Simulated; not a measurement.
**Structures of Sr₃Be: which is lowest?**

Plane-wave DFT with scalar-relativistic PAW potentials, cutoff 420 eV, Γ-centred meshes chosen by cell and gap, Gaussian smearing with energies taken to zero width. Every cell was relaxed (cell and atoms) in a run of its own, within the symmetry of its start. Functional: PBE.

Relaxed structures (starts from databases or built by putting these elements on another compound's sites):
A. Fm-3m, 4 atoms in the computed cell, a = 8.454 Å; sites (symmetry × multiplicity) Sr -43m × 8 + m-3m × 4, Be m-3m × 4; start: built
B. I4/mmm, 4 atoms in the computed cell, a = 5.323 Å, c = 11.110 Å; sites (symmetry × multiplicity) Sr -4m2 × 4 + 4/mmm × 2, Be 4/mmm × 2; start: built

Q: Rank them by energy. Could pressure change the order?

A:
| structure | group | E − E(lowest) (meV/atom) | V (Å³/atom) | gap on mesh (eV) |
| --- | --- | --- | --- | --- |
| A | Fm-3m | 0.0 | 37.77 | 0.00 |
| B | I4/mmm | 15.8 | 39.35 | 0.00 |

A is lowest, 16 meV/atom under B. The lowest is also the densest of these, so pressure wouldn't bring one of the others in at first order. Other structures may lie lower than all of these, and vibrations aren't counted.

Timing: of two timed runs behind this (PBE cell relaxation; inputs of 4 atoms), the shorter needed 34 s of wall time and the longer 76 s, on one thread of AMD EPYC 9B14 (Zen 4) or Arm Neoverse V1. The hosts were shared, and the program was a development build.
